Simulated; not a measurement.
Crystal: LuN, rock salt type, 2 atoms in the cell.

The calculation used a development build, HSE06, plane waves, all-electron PAW datasets generated for the crystal, point nucleus.

Cutoff 450 eV; exchange singularity: regularized; k-mesh 4×4×4 Γ-centred; Fermi–Dirac smearing of 0.05 eV; no spin polarisation; no spin–orbit coupling.

```
V (Å³/atom)   a (Å)  E − E(min) (meV/atom)  P (GPa)
     12.403  4.6295                  61.71    19.11
     12.807  4.6793                  23.68    11.25
     13.212  4.7281                   3.95     4.52
     13.616  4.7758                   0.00    -1.25
     14.021  4.8226                   9.56    -6.20
```

Task: Fit a third-order Birch–Murnaghan equation of state to the energies.

Result: V₀ = 13.524 Å³/atom (a₀ = 4.765 Å), B₀ = 185 GPa, B₀′ = 4.04.

The k-mesh is coarse, so these values belong to this mesh and can lie far from the converged ones.
